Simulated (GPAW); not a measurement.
# Near-edge structure at the N K edge of TaN (P6_3/mmc), part 2 of 3

What does one-electron theory with a core hole give for the N K edge of TaN (P6_3/mmc)?

GPAW 26.7.0; X-ray absorption from dipole matrix elements to empty bands, plane-wave PAW LDA.

So far. Step 2 (The field without a hole): The mesh shows no gap, so the system is treated as a metal and the core electron is put at the Fermi level (neutral cell). Step 3 (Spectrum without a core hole, N atom 3): Main maxima below 24 eV (height): 0.6 eV (1.13), 7.3 eV (2.39) and 11.7 eV (1.50). A K edge sees empty p states; the first features are N p mixed into the empty d states of the Ta neighbours, and the broad ones above probably into the cations' higher empty bands.

## (5) Spectrum with XCH, N atom 3

The holes are 5.8 Å apart. In GPAW the data set carries the hole's charge, so charge=0 means a charged cell and charge=-1 a neutral one. The excited electron is kept in the cell, where it fills the lowest empty states and screens the hole. After the field has converged, empty bands are computed with the density fixed and the dipole matrix elements are summed.

File xas.py:

```python
import numpy as np
from ase import Atoms
from ase.parallel import parprint, paropen
from gpaw import GPAW, PW, FermiDirac, Mixer, MixerDif, setup_paths
from gpaw.test import gen
setup_paths.insert(0, '.')
gen('N', name='fch1s', xcname='LDA', corehole=(1, 0, 1), write_xml=True)
from gpaw.mpi import world
world.barrier()

atoms = Atoms('Ta8N8',
    cell=[[-3.048, 0, -4.918],
     [3.048, 0, -4.918],
     [3.048, -5.27929086, 0]],
    scaled_positions=[[0.75, 0.75, 0],
     [0.75, 0.75, 0.5],
     [0.25, 0.25, 0],
     [0.25, 0.25, 0.5],
     [0, 0, 0],
     [0, 0, 0.5],
     [0.5, 0.5, 0],
     [0.5, 0.5, 0.5],
     [0.29166667, 0.95833333, 0.83333333],
     [0.29166667, 0.95833333, 0.33333333],
     [0.79166667, 0.45833333, 0.83333333],
     [0.79166667, 0.45833333, 0.33333333],
     [0.70833333, 0.04166667, 0.66666667],
     [0.70833333, 0.04166667, 0.16666667],
     [0.20833333, 0.54166667, 0.66666667],
     [0.20833333, 0.54166667, 0.16666667]],
    pbc=True)
atoms.calc = calc = GPAW(legacy_gpaw=True, mode=PW(500, force_complex_dtype=True), xc='LDA', setups={8: 'fch1s'},
    kpts={'size': (4, 4, 4), 'gamma': True}, occupations=FermiDirac(0.1),
    charge=-1, mixer=Mixer(0.1, 5, 50), maxiter=150,
    convergence={'density': 0.0001, 'eigenstates': 1e-6}, txt='scf.txt')
energy = atoms.get_potential_energy() + calc.get_reference_energy()
ef = calc.get_fermi_level()
out = dict(energy=energy, fermi=ef, forces=atoms.get_forces().tolist())
parprint(f'all-electron energy {energy:.4f} eV, Fermi level {ef:.4f} eV')
ev = np.array([[calc.get_eigenvalues(k, s) for k in range(len(calc.get_ibz_k_points()))] for s in range(calc.get_number_of_spins())])
out['homo'], out['lumo'], out['counts'] = ev[ev < ef].max(), ev[ev > ef].min(), sorted(set((ev < ef).sum((0, 2)).tolist()))
out['filled'] = (ev[:, 0] < ef).sum(1).tolist()

from ase.units import Ha
from gpaw.xas import dipole_matrix_elements
nb = int(calc.get_number_of_electrons() / 2) + 137
top, nb = nb, nb + 8 + nb // 12
nscf = calc.fixed_density(kpts={'size': (5, 5, 5), 'gamma': True}, nbands=nb,
    convergence={'bands': top, 'eigenstates': 5e-3}, maxiter=60, txt='nscf.txt')
cell = atoms.cell.array
ops = [cell.T @ U.T @ np.linalg.inv(cell.T) for U in nscf.wfs.kd.symmetry.op_scc]
E = np.arange(-6, 34, 0.1)
fwhm = np.interp(E, [4, 25], [0.9, 3.5])
Y, X, zero, highest = 0, 0, 1e9, 1e9
for spin in range(nscf.get_number_of_spins()):
    wfs = nscf.wfs
    mine = wfs.bd.get_slice()  # this rank's bands
    A = dipole_matrix_elements(wfs.setups[8])
    eps = np.zeros((wfs.kd.nibzkpts, nb))
    d = np.zeros((3, A.shape[1], wfs.kd.nibzkpts, nb), complex)
    for kpt in wfs.kpt_u:
        if kpt.s == spin and 8 in kpt.P_ani:
            eps[kpt.k, mine] = kpt.eps_n * Ha
            d[:, :, kpt.k, mine] = (kpt.weight * wfs.nspins / 2) ** 0.5 * np.inner(A, kpt.P_ani[8])
    world.sum(eps)
    world.sum(d)
    T = np.einsum('amkn,bmkn->abkn', d, d.conj()).real
    T = sum(np.einsum('ai,ijkn,bj->abkn', R, T, R) for R in ops) / len(ops)
    empty = eps > ef
    zero, highest = min(zero, eps[empty].min()), min(highest, eps[:, top - 1].min())
    lines = [(eps, T, empty)] if spin == 0 else lines + [(eps, T, empty)]
for eps, T, empty in lines:
    f = np.einsum('aakn->akn', T).reshape(3, -1)
    x = eps.ravel() - zero
    w = np.interp(x, E, fwhm) / 2.35482
    g = np.exp(-0.5 * ((E[:, None] - x) / w) ** 2) / (w * (2 * np.pi) ** 0.5)
    Y = Y + (f * empty.ravel()) @ g.T
    X = X + (f * ~empty.ravel()) @ g.T
out.update(E=E.round(2).tolist(), xas=Y.tolist(), xes=X.tolist(), zero=zero, valid=highest - zero, nk=len(eps), nb=nb)
for i in range(0, len(E), 10):
    parprint(f'{E[i]:7.2f}', *(f'{v:10.3e}' for v in Y[:, i]))
import json
with paropen('out.json', 'w') as f:
    json.dump(out, f)
```

Launch:

```bash
OMP_NUM_THREADS=1 mpirun -n 4 gpaw python xas.py
```

Numbers of over 12 decimals in the logs are rounded to 6 here.

Output:

```text
Input parameters:
  charge: -1
  convergence: {density: 0.0001,
                eigenstates: 1e-06}
  kpts: {gamma: True,
         size: (4, 4, 4)}
  maxiter: 150
  mixer: {backend: pulay,
          beta: 0.1,
          method: separate,
          nmaxold: 5,
          weight: 50}
  mode: {ecut: 500.0,
         force_complex_dtype: True,
         name: pw}
  occupations: {fixmagmom: False,
                name: fermi-dirac,
                width: 0.1}
  setups: {8: fch1s}

Initialize ...

[... PAW data sets ...]

Reference energy: -3402728.811954  # eV

Spin-paired calculation

[... convergence settings ...]
Symmetries present (total): 1
  [... symmetry matrices ...]

64 k-points: 4 x 4 x 4 Monkhorst-Pack grid + [1/8,1/8,1/8]
36 k-points in the irreducible part of the Brillouin zone
       k-points in crystal coordinates                weights
   0:     0.00000000    0.00000000    0.00000000          1/64
   1:     0.00000000    0.00000000    0.25000000          2/64
   2:     0.00000000    0.00000000    0.50000000          1/64
   3:     0.00000000    0.25000000   -0.25000000          2/64
   4:     0.00000000    0.25000000    0.00000000          2/64
   5:     0.00000000    0.25000000    0.25000000          2/64
   6:     0.00000000    0.25000000    0.50000000          2/64
   7:     0.00000000    0.50000000    0.00000000          1/64
   8:     0.00000000    0.50000000    0.25000000          2/64
   9:     0.00000000    0.50000000    0.50000000          1/64
          ...
  35:     0.50000000    0.50000000    0.50000000          1/64

Wave functions: Plane wave expansion
  Cutoff energy: 500.000 eV
  Number of coefficients (min, max): 3984, 4031
  Pulay-stress correction: 0.000000 eV/Ang^3 (de/decut=0.000000)
  Using FFTW library
  Wavefunction extrapolation:
    Improved wavefunction reuse through dual PAW basis

Occupation numbers: Fermi-Dirac:
  width: 0.1000  # eV

Eigensolver
   Davidson(niter=2)

Densities:
  Coarse grid: 30*30*32 grid
  Fine grid: 60*60*64 grid
  Total Charge: 0.000000

Density mixing:
  Method: separate
  Backend: pulay
  Linear mixing parameter: 0.1
  old densities: 5
  Width of damping distribution: 1.1
  Damping of long wavelength oscillations: 50

[... Hamiltonian set-up ...]
Number of atoms: 16
Number of atomic orbitals: 136
Number of bands in calculation: 91
Number of valence electrons: 145
Bands to converge: occupied

... initialized

Initializing position-dependent things.

Density initialized from atomic densities
Creating initial wave functions:
  91 bands from LCAO basis set

              Ta
                Ta

              Ta
                Ta
         N       N
           N  Ta   N
                Ta
            N       N
              Ta
               NTa    N

Atomic positions and initial magnetic moments

Positions:
   0 Ta     0.000000    0.000000   -7.377000    ( 0.0000,  0.0000,  0.0000)
   1 Ta     1.524000   -2.639645   -7.377000    ( 0.0000,  0.0000,  0.0000)
   2 Ta     0.000000    0.000000   -2.459000    ( 0.0000,  0.0000,  0.0000)
   3 Ta     1.524000   -2.639645   -2.459000    ( 0.0000,  0.0000,  0.0000)
   4 Ta     0.000000    0.000000    0.000000    ( 0.0000,  0.0000,  0.0000)
   5 Ta     1.524000   -2.639645    0.000000    ( 0.0000,  0.0000,  0.0000)
   6 Ta     0.000000    0.000000   -4.918000    ( 0.0000,  0.0000,  0.0000)
[...]
13 N     -1.524000   -0.879882   -3.688500    ( 0.0000,  0.0000,  0.0000)
  14 N      3.048000   -3.519527   -3.688500    ( 0.0000,  0.0000,  0.0000)
  15 N      1.524000   -0.879882   -3.688500    ( 0.0000,  0.0000,  0.0000)

Unit cell:
           periodic     x           y           z      points  spacing
  1. axis:    yes   -3.048000    0.000000   -4.918000    30     0.1551
  2. axis:    yes    3.048000    0.000000   -4.918000    30     0.1551
  3. axis:    yes    3.048000   -5.279291    0.000000    32     0.1650

  Lengths:   5.785934   5.785934   6.096000
  Angles:   74.728251 105.271749  63.578300

Effective grid spacing dv^(1/3) = 0.1765

iter:   1  -197.747024
iter:   2  -188.636747   -0.61  -1.03
iter:   3  -180.971958   -0.19  -1.13
iter:   4  -180.829168   -1.06  -1.43
iter:   5  -180.745529   -1.72  -1.50
iter:   6  -180.640448   -1.81  -1.60
iter:   7  -180.639953   -2.53  -2.21
iter:   8  -180.629457c  -2.33  -2.42
iter:   9  -180.622996c  -3.69  -2.61
iter:  10  -180.621545c  -2.95  -2.68
iter:  11  -180.618141c  -3.23  -2.80
iter:  12  -180.616602c  -4.76  -3.10
iter:  13  -180.616424c  -4.26  -3.36
iter:  14  -180.616319c  -5.22  -3.52
iter:  15  -180.616239c  -5.35  -3.68
iter:  16  -180.616226c  -6.19c -3.96
iter:  17  -180.616216c  -6.69c -4.03c

Converged after 17 iterations.

Dipole moment: (0.508379, -0.038197, -0.547833) |e|*Ang

Energy contributions relative to reference atoms: (reference = -3402728.811954)

Kinetic:       +355.070053
Potential:     -316.211200
External:        +0.000000
XC:            -216.302793
Entropy (-ST):   -0.292655
Local:           -3.025949
SIC:             +0.000000
--------------------------
Free energy:   -180.762543
Extrapolated:  -180.616216

Showing only first 2 kpts
 Kpt  Band  Eigenvalues  Occupancy
  0    70     14.40648    2.00000
  0    71     14.47066    2.00000
  0    72     15.32881    1.99812
  0    73     15.33385    1.99802

  1    70     14.68269    2.00000
  1    71     15.14531    1.99970
  1    72     15.81178    1.78900
[...]
Fermi level: 16.02553

No gap
No difference between direct/indirect transitions

Forces in eV/Ang:
  0 Ta   -0.63133   -0.32128   -0.50748
  1 Ta    0.00000   -0.02438    0.03611
  2 Ta    0.63134   -0.32128   -0.50750
  3 Ta    0.00001    0.70055   -0.48417
  4 Ta    0.63135   -0.32128    0.50750
  5 Ta    0.00001    0.70055    0.48417
  6 Ta   -0.63133   -0.32128    0.50748
[...]
13 N     0.00003    0.10519   -0.52391
 14 N     0.00003   -0.07086    0.00016
 15 N     0.00003    0.10520    0.52424
Scalar-relativistic atomic LDA calculation for N (Nitrogen, Z=7)
Core hole in 1s state (1s occupation: 1.0)
300 radial gridpoints.
|------------------------------------------------|
|------------------------------------------------|
[... the atom generator's iteration count ...]

Energy contributions:
-------------------------
Kinetic:      +38.530757
XC:            -4.452581
Potential:    -72.816894
-------------------------
Total:        -38.738717

state      eigenvalue         ekin         rmax
-----------------------------------------------
1s^1.0 :   -16.643762    23.347388        0.145
2s^2.0 :    -1.332146     3.154276        0.915
2p^3.0 :    -0.925852     2.958273        0.782
-----------------------------------------------
(units: Bohr and Hartree)

Generating PAW setup
Kinetic energy of the core from tauc = 23.362075
Cutoffs:
rc(s)=1.140
rc(p)=1.000
rc(d)=1.090
rc(vbar)=1.120
rc(comp)=1.090
rc(nct)=1.140

Kinetic energy of the core states: 23.347388
Charge: 1.0
Core electrons: 1.0
Valence electrons: 5.0
Pseudo-core charge: 0.003881
Shape function alpha=8.417
Pseudo-electron charge 4.904142
state    eigenvalue         norm
--------------------------------
2s(2) :    -1.332146     1.098259
*s    :    -0.332146
2p(3) :    -0.925852     0.901248
*p    :     0.074148
*d    :     0.000000
--------------------------------

Diagonalizing with gridspacing h=0.050

state   all-electron     PAW
-------------------------------
2s:      -1.332146    -1.333594
2p:      -0.925852    -0.929974
*d:                   -0.063788
*f:                   -0.013854
-------------------------------
all-electron energy -3402909.4282 eV, Fermi level 16.0255 eV
[...]
31.00  1.370e-04  1.378e-04  1.224e-04
  32.00  9.708e-05  9.751e-05  1.115e-04
  33.00  6.376e-05  6.347e-05  8.972e-05
```

Run time: 4.6 min. Hardware: 4 MPI ranks of Intel Xeon Platinum 8375C at 2.90GHz (Ice Lake), shared host; peak memory 0.82 GiB.

The N K spectrum, N atom 3, excited-electron core hole (neutral cell) (energy from the lowest empty level; intensity scaled to a mean of 1 over the first 20 eV; polarised curves are means over the symmetry-equivalent atoms):

| E (eV) | isotropic | ε ⊥ c | ε ∥ c |
| --- | --- | --- | --- |
| -2.0 | 0.00 | 0.00 | 0.00 |
| -1.4 | 0.00 | 0.00 | 0.00 |
| -0.8 | 0.03 | 0.02 | 0.04 |
| -0.2 | 0.46 | 0.35 | 0.66 |
| 0.4 | 1.28 | 1.11 | 1.61 |
| 1.0 | 1.22 | 1.35 | 0.97 |
| 1.6 | 1.11 | 1.27 | 0.78 |
| 2.2 | 1.05 | 1.05 | 1.05 |
| 2.8 | 0.81 | 0.70 | 1.04 |
| 3.4 | 0.81 | 0.77 | 0.90 |
| 4.0 | 1.54 | 1.74 | 1.14 |
| 4.6 | 2.13 | 2.26 | 1.87 |
| 5.2 | 2.49 | 2.34 | 2.79 |
| 5.8 | 2.76 | 2.56 | 3.16 |
| 6.4 | 2.52 | 2.38 | 2.79 |
| 7.0 | 2.05 | 1.72 | 2.70 |
| 7.6 | 1.62 | 1.27 | 2.32 |
| 8.2 | 1.18 | 1.06 | 1.41 |
| 8.8 | 0.85 | 0.86 | 0.82 |
| 9.4 | 0.66 | 0.71 | 0.56 |
| 10.0 | 0.69 | 0.80 | 0.46 |
| 10.6 | 0.95 | 1.16 | 0.54 |
| 11.2 | 1.16 | 1.40 | 0.69 |
| 11.8 | 1.05 | 1.20 | 0.74 |
| 12.4 | 0.73 | 0.77 | 0.66 |
| 13.0 | 0.50 | 0.47 | 0.55 |
| 13.6 | 0.42 | 0.40 | 0.46 |
| 14.2 | 0.42 | 0.43 | 0.39 |
| 14.8 | 0.44 | 0.49 | 0.34 |
| 15.4 | 0.44 | 0.51 | 0.30 |
| 16.0 | 0.41 | 0.48 | 0.27 |
| 16.6 | 0.37 | 0.42 | 0.27 |
| 17.2 | 0.34 | 0.36 | 0.30 |
| 17.8 | 0.31 | 0.31 | 0.32 |
| 18.4 | 0.29 | 0.27 | 0.34 |
| 19.0 | 0.27 | 0.24 | 0.33 |
| 19.6 | 0.26 | 0.23 | 0.32 |
| 20.2 | 0.25 | 0.23 | 0.30 |
| 20.8 | 0.27 | 0.25 | 0.30 |
| 21.4 | 0.29 | 0.27 | 0.33 |
| 22.0 | 0.34 | 0.32 | 0.38 |
| 22.6 | 0.41 | 0.39 | 0.45 |
| 23.2 | 0.51 | 0.49 | 0.54 |
| 23.8 | 0.62 | 0.61 | 0.63 |
| 24.4 | 0.74 | 0.73 | 0.75 |
| 25.0 | 0.85 | 0.83 | 0.89 |
| 25.6 | 0.94 | 0.90 | 1.03 |
| 26.2 | 1.02 | 0.95 | 1.16 |
| 26.8 | 1.07 | 1.00 | 1.23 |
| 27.4 | 1.12 | 1.06 | 1.24 |
| 28.0 | 1.17 | 1.16 | 1.19 |
| 28.6 | 1.21 | 1.26 | 1.11 |
| 29.2 | 1.24 | 1.33 | 1.04 |
| 29.8 | 1.23 | 1.34 | 1.01 |
| 30.4 | 1.18 | 1.27 | 1.00 |
| 31.0 | 1.08 | 1.12 | 1.00 |
| 31.6 | 0.94 | 0.93 | 0.96 |

Main maxima below 24 eV (height): 0.6 eV (1.36), 5.9 eV (2.76) and 11.3 eV (1.17). 

The total-energy difference is 402.73 eV. One term is added: -7.76 eV, since the hole is spin-paired here and a spin-polarised one costs that much less in the free atom (computed apart). The photon energy is then 394.97 eV. The functional leaves an error in such absolute values: in the free atom LDA prices this hole 3.5 eV below PBE (computed apart), and PBE is itself good to a few eV.

## (6) Excitation energy, N atom 3

With the excited electron kept in the cell the system stays neutral, and the energy difference is an excitation energy by itself. In a small cell that electron takes up a good share of the lowest empty band, or all of one, which shifts the value from the true onset. Here the hole and the electron are spin-polarised, as in the real final state.

Changed against the first core-hole run: core hole from spin-paired to spin-polarised.

File scf.py:

```python
import numpy as np
from ase import Atoms
from ase.parallel import parprint, paropen
from gpaw import GPAW, PW, FermiDirac, Mixer, MixerDif, setup_paths
from gpaw.test import gen
setup_paths.insert(0, '.')
gen('N', name='fch1s', xcname='LDA', corehole=(1, 0, 1), write_xml=True)
from gpaw.mpi import world
world.barrier()

atoms = Atoms('Ta8N8',
    cell=[[-3.048, 0, -4.918],
     [3.048, 0, -4.918],
     [3.048, -5.27929086, 0]],
    scaled_positions=[[0.75, 0.75, 0],
     [0.75, 0.75, 0.5],
     [0.25, 0.25, 0],
     [0.25, 0.25, 0.5],
     [0, 0, 0],
     [0, 0, 0.5],
     [0.5, 0.5, 0],
     [0.5, 0.5, 0.5],
     [0.29166667, 0.95833333, 0.83333333],
     [0.29166667, 0.95833333, 0.33333333],
     [0.79166667, 0.45833333, 0.83333333],
     [0.79166667, 0.45833333, 0.33333333],
     [0.70833333, 0.04166667, 0.66666667],
     [0.70833333, 0.04166667, 0.16666667],
     [0.20833333, 0.54166667, 0.66666667],
     [0.20833333, 0.54166667, 0.16666667]],
    magmoms=[0.0, 0.0, 0.0, 0.0, 0.0, 0.0, 0.0, 0.0, 1.0, 0.0, 0.0, 0.0, 0.0, 0.0, 0.0, 0.0],
    pbc=True)
atoms.calc = calc = GPAW(legacy_gpaw=True, mode=PW(500, force_complex_dtype=True), xc='LDA', setups={8: 'fch1s'},
    kpts={'size': (4, 4, 4), 'gamma': True}, occupations=FermiDirac(0.1),
    charge=-1, mixer=MixerDif(0.1, 5, 50), maxiter=150,
    convergence={'density': 0.0001, 'eigenstates': 1e-6}, txt='scf.txt')
energy = atoms.get_potential_energy() + calc.get_reference_energy()
ef = calc.get_fermi_level()
out = dict(energy=energy, fermi=ef, forces=atoms.get_forces().tolist(), magmoms=atoms.get_magnetic_moments().tolist())
parprint(f'all-electron energy {energy:.4f} eV, Fermi level {ef:.4f} eV')
ev = np.array([[calc.get_eigenvalues(k, s) for k in range(len(calc.get_ibz_k_points()))] for s in range(calc.get_number_of_spins())])
out['homo'], out['lumo'], out['counts'] = ev[ev < ef].max(), ev[ev > ef].min(), sorted(set((ev < ef).sum((0, 2)).tolist()))
out['filled'] = (ev[:, 0] < ef).sum(1).tolist()
import json
with paropen('out.json', 'w') as f:
    json.dump(out, f)
```

Launch:

```bash
OMP_NUM_THREADS=1 mpirun -n 4 gpaw python scf.py
```

Output:

```text
Input parameters:
  charge: -1
  convergence: {density: 0.0001,
                eigenstates: 1e-06}
  kpts: {gamma: True,
         size: (4, 4, 4)}
  maxiter: 150
  mixer: {backend: pulay,
          beta: 0.1,
          method: difference,
          nmaxold: 5,
          weight: 50}
  mode: {ecut: 500.0,
         force_complex_dtype: True,
         name: pw}
  occupations: {fixmagmom: False,
[...]
2s(2) :    -1.332146     1.098259
*s    :    -0.332146
2p(3) :    -0.925852     0.901248
*p    :     0.074148
*d    :     0.000000
--------------------------------

Diagonalizing with gridspacing h=0.050

state   all-electron     PAW
-------------------------------
2s:      -1.332146    -1.333594
2p:      -0.925852    -0.929974
*d:                   -0.063788
*f:                   -0.013854
-------------------------------
all-electron energy -3402917.3497 eV, Fermi level 16.0276 eV
[key lines of the parts left out:]
Converged after 18 iterations.
Dipole moment: (0.520264, -0.045703, -0.558738) |e|*Ang
Free energy:   -188.683971
Fermi level: 16.02758
```

The job ended after 3 min (4 MPI ranks; peak memory 0.66 GiB; 12 min of CPU time).

The total-energy difference is 394.81 eV.

## (7) Reference energy of the supercell

The cutoff changes for the next run, so it gets a reference energy of its own.

scf.py: that of step 6 with these lines changed.

```diff
@@ -6,3 +6,3 @@
 setup_paths.insert(0, '.')
-gen('N', name='fch1s', xcname='LDA', corehole=(1, 0, 1), write_xml=True)
+gen('N', name='nch1s', xcname='LDA', corehole=(1, 0, 0), write_xml=True)
 from gpaw.mpi import world
@@ -30,7 +30,6 @@
      [0.20833333, 0.54166667, 0.16666667]],
-    magmoms=[0.0, 0.0, 0.0, 0.0, 0.0, 0.0, 0.0, 0.0, 1.0, 0.0, 0.0, 0.0, 0.0, 0.0, 0.0, 0.0],
     pbc=True)
-atoms.calc = calc = GPAW(legacy_gpaw=True, mode=PW(500, force_complex_dtype=True), xc='LDA', setups={8: 'fch1s'},
+atoms.calc = calc = GPAW(legacy_gpaw=True, mode=PW(160, force_complex_dtype=True), xc='LDA', setups={8: 'nch1s'},
     kpts={'size': (4, 4, 4), 'gamma': True}, occupations=FermiDirac(0.1),
-    charge=-1, mixer=MixerDif(0.1, 5, 50), maxiter=150,
+    charge=0, mixer=Mixer(0.1, 5, 50), maxiter=150,
     convergence={'density': 0.0001, 'eigenstates': 1e-6}, txt='scf.txt')
@@ -38,3 +37,3 @@
 ef = calc.get_fermi_level()
-out = dict(energy=energy, fermi=ef, forces=atoms.get_forces().tolist(), magmoms=atoms.get_magnetic_moments().tolist())
+out = dict(energy=energy, fermi=ef, forces=atoms.get_forces().tolist())
 parprint(f'all-electron energy {energy:.4f} eV, Fermi level {ef:.4f} eV')
```

Output:

```text
Input parameters:
  convergence: {density: 0.0001,
                eigenstates: 1e-06}
  kpts: {gamma: True,
         size: (4, 4, 4)}
  maxiter: 150
  mixer: {backend: pulay,
          beta: 0.1,
          method: separate,
          nmaxold: 5,
          weight: 50}
  mode: {ecut: 160.0,
         force_complex_dtype: True,
         name: pw}
  occupations: {fixmagmom: False,
                name: fermi-dirac,
[...]
2s(2) :    -0.676924     1.071713
*s    :     0.323076
2p(3) :    -0.265967     0.952074
*p    :     0.734033
*d    :     0.000000
--------------------------------

Diagonalizing with gridspacing h=0.050

state   all-electron     PAW
-------------------------------
2s:      -0.676924    -0.677975
2p:      -0.265967    -0.268121
*d:                    0.048644
*f:                    0.076426
-------------------------------
all-electron energy -3403170.5596 eV, Fermi level 16.9864 eV
[key lines of the parts left out:]
Converged after 15 iterations.
Dipole moment: (-0.000000, 0.000000, -0.000000) |e|*Ang
Free energy:    -25.120107
Fermi level: 16.98640
```

Elapsed: 24 s, on 4 MPI ranks; peak memory 0.24 GiB.

The run finished; it serves as a test, and its numbers are not taken as the result.

[end of part 2 of 3]

[Banner, clock and machine lines of the logs are left out without a mark of their own.]

[Logs are printed without paths, hosts, clocks, repeated set-up lines and the standing remarks that a program may print on its own settings, such as how far it seeks lower states.]

[Hosts, paths, dates, database ids (printed as entryN), source tags and the programs' standing remarks are cut or masked in the printed files.]

[Lists of maxima count a maximum above −3 eV only where it reaches 4 % of the highest in the window and stands out from its surroundings by 2 % of it (1.5 % where it reaches 55 %); shoulders and weaker maxima are passed over, and of the rest the first, up to two pre-edge ones and the few strongest are named.]
